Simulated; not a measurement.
# Mg started on a Hf site next to a Hf vacancy in orthorhombic Pca2_1 HfO2, 95 atoms, charge 0

Method: DFT, PBEsol, PAW, plane waves.

Command:

```sh
dft run in.yaml --threads 8 --pin off --max-ram 118750MiB --runs-dir r --events-out ev --progress --plain --backend cuda --devices 0, --max-vram 170GiB
```

The input less its lattice and atoms:

```yaml
crystal:
  symmetry: { detect: false }
kpoints:
  mp_grid: { grid: [1, 1, 1], shift: [0.25, 0.25, 0.25] }
hamiltonian:
  xc: pbesol
scf:
  occupations: { method: fermi_dirac, width: 0.01 }
relax:
  f_tol: 0.03
  max_steps: 80
  escape_saddle: false
  adjacent_minimum: "off"
output:
  forces: true
  eigenvalues: true
  populations: true
```

Start:

```
Hf Mg O
1.0
    10.45658    0.00000    0.00000
     0.00000   10.03455    0.00000
     0.00000    0.00000   10.08314
Hf Mg O
30 1 64
Cartesian
  0.1687 1.2859 1.2155
  0.1872 1.3379 6.2550
  0.1889 6.3455 1.2314
  0.1612 6.3952 6.2702
  5.4046 1.3104 1.2498
  5.3863 1.3413 6.2701
  5.4077 6.3803 1.2380
  5.0508 3.6912 3.7723
  5.0612 3.7169 8.7937
  5.1078 8.6945 3.7682
  5.0607 8.7172 8.8210
  10.2646 3.6639 3.7659
  10.2985 3.6805 8.7658
  10.3025 8.6712 3.7659
  10.2811 8.6853 8.8065
  2.7981 3.6927 1.2356
  2.7796 3.7024 6.2885
  2.8050 8.7035 1.2529
  2.7926 8.6809 6.3389
  8.0233 3.6387 1.2639
  8.0533 3.6612 6.2950
  8.0453 8.7153 1.2611
  8.0093 8.6509 6.3044
  2.4613 1.3388 3.7372
  2.4218 1.3009 8.7802
  2.4586 6.3814 3.7640
  2.4584 6.3610 8.8049
  7.6633 1.3204 3.7588
  7.6675 1.3507 8.8032
  7.6964 6.3236 8.8263
  5.3835 6.3803 6.2779
  1.9454 0.3577 0.5498
  1.9392 0.3511 5.5762
  1.9339 5.3787 0.5563
  1.9326 5.4102 5.5964
  7.1708 0.3630 0.5241
  7.1519 0.3568 5.6043
  7.1351 5.3587 0.5348
  7.1813 5.3689 5.5818
  3.2984 4.6259 3.0710
  3.3255 4.6658 8.0961
  3.2993 9.6717 3.0220
  3.2827 9.6880 8.0917
  8.5189 4.6430 3.0924
  8.5318 4.6565 8.1200
  8.5233 9.6308 3.0439
  8.5356 9.6297 8.0925
  4.5168 4.6411 0.5342
  4.5300 4.6819 5.5515
  4.5404 9.6710 0.5493
  4.5283 9.6438 5.6047
  9.7596 4.6661 0.5351
  9.7648 4.6538 5.6001
  9.7671 9.6639 0.5183
  9.7519 9.6947 5.5684
  0.6817 0.3667 3.0867
  0.6924 0.3696 8.0774
  0.6444 5.3678 3.0784
  0.6846 5.4234 8.1146
  5.9259 0.3594 3.0951
  5.9300 0.3465 8.1070
  5.8973 5.3826 3.0329
  5.9363 5.3338 8.1150
  3.9989 2.3226 2.5110
  3.9574 2.3130 7.5192
  3.9751 7.3053 2.4848
  4.0057 7.3110 7.5668
  9.2179 2.3065 2.5418
  9.2304 2.2887 7.5998
  9.2251 7.2891 2.4932
  9.2413 7.3028 7.5742
  1.4077 2.7202 2.5188
  1.3899 2.6897 7.5735
  1.3814 7.7284 2.5036
  1.4012 7.7553 7.5437
  6.6518 2.7123 2.5405
  6.6311 2.6948 7.5569
  6.6113 7.7530 2.5571
  6.5722 7.7573 7.5161
  1.2134 2.7200 5.0431
  1.2377 2.7049 10.0758
  1.2104 7.6983 5.0208
  1.2107 7.7148 10.0315
  6.4614 2.6969 5.0423
  6.4790 2.6772 10.0693
  6.4769 7.7346 5.0373
  6.4713 7.7151 10.0587
  3.8337 2.2841 5.0510
  3.8425 2.3165 10.0812
  3.8081 7.3250 5.0166
  3.8248 7.2962 10.0678
  9.0479 2.3132 5.0172
  9.0648 2.3160 0.0004
  9.0858 7.3413 5.0545
  9.0547 7.3178 0.0106
```

Steps:

```
 step  energy less the first (eV)  largest force component (eV/Å)
start                       0.000                           1.829
    1                      -1.439                           0.812
    2                      -1.934                           0.467
    3                      -2.096                           0.641
    4                      -2.239                           0.650
    5                      -2.468                           0.709
    6                      -2.926                           1.605
    7                      -3.537                           0.710
    8                      -3.613                           0.890
    9                      -3.655                           0.274
   10                      -3.679                           0.052
   11                      -3.681                           0.060
   12                      -3.683                           0.099
   13                      -3.684                           0.040
   14                      -3.686                           0.038
   15                      -3.698                           0.201
   16                      -3.950                           1.337
   17                      -4.208                           0.584
   18                      -4.249                           0.828
   19                      -4.306                           0.254
   20                      -4.316                           0.313
   21                      -4.351                           0.102
   22                      -4.356                           0.171
   23                      -4.366                           0.066
   24                      -4.376                           0.091
   25                      -4.376                           0.258
   26                      -4.379                           0.137
   27                      -4.380                           0.134
   28                      -4.380                           0.134
   29                      -4.381                           0.082
   30                      -4.382                           0.009
```

End:

```
Hf Mg O
1.0
    10.45658    0.00000    0.00000
     0.00000   10.03455    0.00000
     0.00000    0.00000   10.08314
Hf Mg O
30 1 64
Direct
  0.02007 0.13166 0.12607
  0.01963 0.12916 0.62535
  0.01491 0.63754 0.11824
  0.01214 0.64216 0.61986
  0.51677 0.12898 0.12976
  0.51962 0.13387 0.62386
  0.52219 0.63057 0.12684
  0.48547 0.37171 0.37174
  0.47840 0.35609 0.87555
  0.48509 0.86171 0.37155
  0.48117 0.86242 0.86936
  0.01678 0.38893 0.40988
  0.98842 0.36823 0.87779
  0.98220 0.86479 0.37098
  0.98128 0.86651 0.87226
  0.26555 0.36751 0.12262
  0.27545 0.36569 0.62114
  0.26976 0.86466 0.11956
  0.26731 0.86334 0.62304
  0.75766 0.36690 0.10767
  0.77226 0.35446 0.63722
  0.76802 0.86196 0.12702
  0.76351 0.86201 0.61671
  0.23814 0.13205 0.37140
  0.23230 0.13214 0.87360
  0.23431 0.63850 0.36640
  0.23479 0.63550 0.86984
  0.73285 0.13758 0.38049
  0.73227 0.12475 0.87813
  0.73544 0.63607 0.86304
  0.49739 0.64480 0.60934
  0.18266 0.03641 0.05590
  0.18526 0.02998 0.55124
  0.18125 0.53368 0.04750
  0.15707 0.51255 0.53062
  0.68385 0.03372 0.05736
  0.68819 0.04399 0.56053
  0.67984 0.53256 0.03781
  0.65100 0.53329 0.66772
  0.31478 0.46703 0.29759
  0.31972 0.46557 0.79822
  0.32028 0.96588 0.29892
  0.31400 0.96382 0.80511
  0.85247 0.37821 0.29225
  0.82027 0.45618 0.81822
  0.82043 0.97752 0.29967
  0.81586 0.96251 0.80276
  0.43033 0.46701 0.04296
  0.42361 0.47096 0.54153
  0.43473 0.96369 0.05284
  0.43700 0.96283 0.55803
  0.93042 0.46736 0.05492
  0.90770 0.48013 0.55559
  0.93399 0.96793 0.04947
  0.93330 0.96643 0.55389
  0.06791 0.03876 0.30390
  0.06625 0.03510 0.80561
  0.06142 0.54416 0.29670
  0.06741 0.53512 0.79639
  0.56519 0.04107 0.31485
  0.56288 0.03669 0.80680
  0.57194 0.52090 0.28417
  0.57444 0.52541 0.78911
  0.38370 0.23304 0.24818
  0.38156 0.22729 0.74838
  0.38126 0.72571 0.24489
  0.37838 0.72833 0.74617
  0.87650 0.23728 0.25827
  0.88398 0.22717 0.75305
  0.89343 0.74494 0.23752
  0.87950 0.72929 0.74561
  0.13431 0.27383 0.25511
  0.13432 0.27079 0.75238
  0.13707 0.77426 0.24619
  0.12886 0.77058 0.74537
  0.63638 0.26637 0.24729
  0.63165 0.26637 0.75519
  0.62027 0.78546 0.23979
  0.62998 0.77918 0.75061
  0.13025 0.26025 0.50719
  0.11669 0.26838 0.00404
  0.11819 0.76672 0.49637
  0.11851 0.77210 0.99499
  0.62401 0.28334 0.50355
  0.61241 0.26536 0.00051
  0.61485 0.78043 0.50249
  0.61991 0.76825 0.99437
  0.37397 0.22459 0.49969
  0.36553 0.22841 0.99875
  0.35901 0.73601 0.49126
  0.36769 0.72941 0.99605
  0.88077 0.23209 0.50430
  0.86594 0.22913 0.00235
  0.87287 0.74038 0.49831
  0.86601 0.72950 0.99268
```

The run converged.

Time: 40 s of wall time on one NVIDIA GB200 with 8 processor threads, on a host shared with other runs; peak host memory 2 GiB.

(1) How much energy did the relaxation gain, and which atom moved most?

The run had no spin, and a state with a moment may lie lower. The one k point has no symmetry partners, which can distort the end along one axis.

Answers

(1) 4.38 eV in 30 steps, from a start with small random displacements; atom 39 (O) moved 1.21 Å, the median atom 0.07 Å (drift of the whole cell removed).
